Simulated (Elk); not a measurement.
**Eigenvalues along a path: Sb (bcc type)**

```xyz
1
Lattice="-1.9129 1.9129 1.9129 1.9129 -1.9129 1.9129 1.9129 1.9129 -1.9129" Properties=species:S:1:pos:R:3 pbc="T T T"
Sb    0.0000    0.0000    0.0000
```

The cell is a prototype at a set volume, not relaxed; it needn't be the stable phase.

Level of theory: DFT with PBE, scalar-relativistic, in Elk 11.2.3 (with local patches); a Γ-centred 14×14×14 k mesh, Fermi–Dirac smearing of 0.082 eV, R·Kmax = 7.5, lmax = 8, sphere radii Sb 2.60 bohr, no spin polarisation. all-electron APW+lo with Dirac cores.

Spin–orbit coupling is left out of the bands (the Dirac cores keep it), which matters for the heavy atoms. Elk's basis wasn't converged run by run.

Path points, in fractions of the reciprocal vectors: Γ (0.000, 0.000, 0.000), H (0.500, -0.500, 0.500), N (0.000, 0.000, 0.500), P (0.250, 0.250, 0.250). The distance column jumps between branches of the path. Levels in eV from the Fermi level; bands 6 to 11, counted from the lowest band of the run. The gap is zero.

```
# k(1/Å) point b6 b7 b8 b9 b10 b11
0.000 Γ -12.52 5.21 5.21 5.21 11.07 11.07
0.164 - -12.42 4.67 4.88 4.88 10.64 10.64
0.328 - -12.12 3.48 4.01 4.01 9.09 10.49
0.493 - -11.62 2.16 2.90 2.90 7.66 10.82
0.657 - -10.93 0.92 1.77 1.77 6.43 11.50
0.821 - -10.07 -0.13 0.71 0.71 5.40 12.47
0.985 - -9.05 -0.98 -0.19 -0.19 4.57 10.11
1.150 - -7.95 -1.59 -0.92 -0.92 3.92 7.61
1.314 - -6.88 -1.92 -1.46 -1.46 3.46 5.42
1.478 - -6.06 -1.96 -1.78 -1.78 3.19 3.76
1.642 H -5.75 -1.89 -1.89 -1.89 3.10 3.10
1.808 - -6.04 -2.23 -1.78 -1.55 3.35 3.63
1.974 - -6.67 -2.95 -1.45 -0.77 4.11 4.94
2.140 - -7.34 -3.73 -0.92 0.15 5.35 6.70
2.306 - -7.92 -4.40 -0.23 1.11 6.88 8.75
2.472 - -8.36 -4.91 0.57 2.12 7.79 8.89
2.638 - -8.63 -5.22 1.30 3.10 7.02 7.59
2.804 N -8.72 -5.33 1.62 3.64 6.40 7.07
2.969 - -9.19 -4.65 1.74 3.71 6.50 7.16
3.135 - -10.07 -3.18 2.08 3.91 6.79 7.43
3.301 - -10.91 -1.37 2.63 4.22 7.29 7.88
3.467 - -11.61 0.63 3.35 4.58 8.02 8.51
3.633 - -12.11 2.65 4.16 4.91 8.99 9.32
3.799 - -12.42 4.42 4.89 5.13 10.22 10.30
3.965 Γ -12.52 5.21 5.21 5.21 11.07 11.07
4.132 - -12.42 4.36 5.03 5.03 10.25 10.25
4.300 - -12.11 2.66 4.38 4.38 9.51 9.51
4.467 - -11.59 0.88 3.28 3.28 9.51 9.51
4.634 - -10.89 -0.75 2.00 2.00 10.06 10.06
4.801 - -10.02 -2.12 0.72 0.72 10.99 10.99
4.969 - -9.09 -3.12 -0.44 -0.44 12.17 12.17
5.136 - -8.27 -3.55 -1.44 -1.44 13.51 13.51
5.303 - -7.86 -3.13 -2.26 -2.26 14.85 14.85
5.387 P -7.82 -2.60 -2.60 -2.60 15.37 15.37
5.471 - -7.84 -2.89 -2.89 -1.90 14.38 15.57
5.638 - -7.94 -3.31 -3.31 -0.18 11.95 14.27
5.805 - -7.97 -3.52 -3.52 1.72 9.62 12.00
5.973 - -7.87 -3.53 -3.53 3.21 8.09 9.80
6.140 - -7.60 -3.34 -3.34 2.90 7.78 7.78
6.307 - -7.17 -2.99 -2.99 1.39 6.01 6.01
6.475 - -6.61 -2.53 -2.53 -0.16 4.54 4.54
6.642 - -6.04 -2.09 -2.09 -1.38 3.50 3.50
6.809 H -5.75 -1.89 -1.89 -1.89 3.10 3.10
8.232 P -7.82 -2.60 -2.60 -2.60 15.37 15.37
8.314 - -7.85 -3.11 -2.52 -2.04 14.64 14.96
8.478 - -8.05 -3.97 -1.92 -0.80 12.81 12.94
8.642 - -8.33 -4.63 -0.89 0.60 10.38 10.95
8.806 - -8.57 -5.07 0.36 2.09 8.19 8.94
8.971 - -8.70 -5.30 1.44 3.39 6.65 7.36
9.053 N -8.72 -5.33 1.62 3.64 6.40 7.07
```

Timing: the Elk run behind this took 14 s of wall time on one thread of Arm Neoverse V2. The command was `OMP_NUM_THREADS=1 elk`. The host was shared with other jobs.
